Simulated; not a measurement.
**C (hcp type): a single-point run**

The task is a single-point run on C (hcp type). The structure is shown as the input types it.

Computed with an electronic-structure code (DFT, PBE, PAW with the program's default frozen-core files, scalar-relativistic, unless a step's input says otherwise).

**1. The starting structure**

The structure is monoclinic, space group C2/m (No. 12). Conventional cell: a = 3.638 Å, b = 2.100 Å, c = 3.403 Å, α = 90.00°, β = 90.00°, γ = 90.00°. C (site symmetry m) has 1 C at 1.21 Å as nearest neighbours.

As a file:

```xyz
2
Lattice="2.1004 0.0000 0.0000 -1.0502 1.8190 0.0000 0.0000 0.0000 3.4026" Properties=species:S:1:pos:R:3 pbc="T T T"
C    -0.2205    1.0853    0.4934
C     1.2707    0.7337    2.9092
```

**2. The run**

The input, input.yaml:

```yaml
crystal:
  lattice:
    - [2.1003865828, 0.0, 0.0]
    - [-1.0501932914, 1.8189881384, 0.0]
    - [0.0, 0.0, 3.4026262641]
  atoms:
    - { symbol: C, position: [0.1933333333, 0.5966666667, 0.145] }
    - { symbol: C, position: [0.8066666667, 0.4033333333, 0.855] }
kpoints:
  mp_grid: { grid: [16, 16, 9] }
scf:
  occupations: { method: fermi_dirac, width: 0.05 }
  convergence: { dr2_threshold: 1.0e-20 }
  max_iter: 60
hamiltonian:
  xc: pbe
  pseudopotentials: { kind: paw }
output:
  forces: true
  stress: true
  eigenvalues: true
basis:
  ecutwfc: 1000
```

Started as:

```
> dft run input.yaml --threads 1 --pin off --max-ram 2048MiB --backend cpu --events-out ev --progress --plain --runs-dir out
```

What happens when this is run?

This run ends as converged. It gives a pressure of 112 GPa and a largest force of 10.9 eV/Å, which is large; a structure far from rest gives such values too, whatever the setting.

The suspect setting: scf.convergence.dr2_threshold is 1.0e-20. What could go wrong: threshold needlessly tight. Once met, so tight a threshold does no harm; it costs cycles.

The test: delete scf.convergence.dr2_threshold (the default then holds).

Time and hardware: of two timed runs behind this (inputs of 2 atoms), the shorter needed 3.3 s of wall time and the longer 4.2 s, on one thread of AMD EPYC 9R45 (Zen 5). The hosts were shared, and the program was a development build.
